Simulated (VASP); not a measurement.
Wanted: the native input for a VASP 6.6.1 run.

* Task: single point
* Functional: PBE
* Potentials or basis: VASP PAW PBE potentials, release 64 (Be, H)
* Cutoff: 520 eV
* k mesh: 4 × 4 × 4
* Occupations: gaussian, width 0.02 eV
* Spin: no spin polarisation
* Dipole correction: no
* Further INCAR settings: LREAL = Auto; ALGO = Fast; EDIFF = 1e-06; NBANDS = 27

The structure of BeH2 lies in POSCAR:

```
BeH2
1.0
   -3.8584510102      3.8584510102      3.8584510102
    3.8584510102     -3.8584510102      3.8584510102
    3.8584510102      3.8584510102     -3.8584510102
Be H
6 12
Direct
    0.5000000000      0.7500000000      0.2500000000
    0.7500000000      0.2500000000      0.5000000000
    0.7500000000      0.5000000000      0.2500000000
    0.5000000000      0.2500000000      0.7500000000
    0.2500000000      0.7500000000      0.5000000000
    0.2500000000      0.5000000000      0.7500000000
    0.6587432623      0.0000000000      0.3412567377
    0.6587432623      0.6587432623      0.3174865246
    0.3412567377      0.6825134754      0.3412567377
    0.3412567377      0.6587432623      0.0000000000
    0.6825134754      0.3412567377      0.3412567377
    0.6587432623      0.3174865246      0.6587432623
    0.0000000000      0.3412567377      0.6587432623
    0.6587432623      0.3412567377      0.0000000000
    0.0000000000      0.6587432623      0.3412567377
    0.3412567377      0.0000000000      0.6587432623
    0.3412567377      0.3412567377      0.6825134754
    0.3174865246      0.6587432623      0.6587432623
```

The cell was built by a generator and needn't be a form met in nature.

The input as run:

INCAR

```
SYSTEM = BeH2
PREC     = Accurate       ! precision mode
ENCUT    = 520            ! plane-wave cutoff, eV
EDIFF    = 1E-6           ! SCF threshold, eV
ISMEAR   = 0              ! smearing method
SIGMA    = 0.02           ! smearing width, eV
LREAL    = Auto         
LASPH    = .TRUE.         ! aspherical terms in the spheres
NELM     = 80             ! most SCF steps
ALGO     = Fast           ! electronic algorithm
ISIF     = 2              ! what is computed and relaxed
LWAVE    = .FALSE.        ! write WAVECAR
LCHARG   = .FALSE.        ! write CHGCAR
GGA      = PE             ! functional
NBANDS   = 27             ! bands
```

KPOINTS

```
regular mesh
0
G
  4 4 4
  0 0 0
```

Potentials or basis: VASP PAW PBE potentials, release 64 (Be, H).

The run is started by

```bash
$ cat potpaw_PBE.64/Be/POTCAR potpaw_PBE.64/H/POTCAR > POTCAR
$ mpirun -np 1 vasp_std > vasp.out
```

It gave:

The pressure is 0.0 GPa and the largest force is 0.005 eV/Å. The band gap on the k mesh is 5.87 eV, indirect (least direct gap 5.99 eV).

It took 84 s on 1 thread of Intel(R) Xeon(R) Platinum 8488C (Sapphire Rapids), on a shared host, peak memory 0.34 GiB.
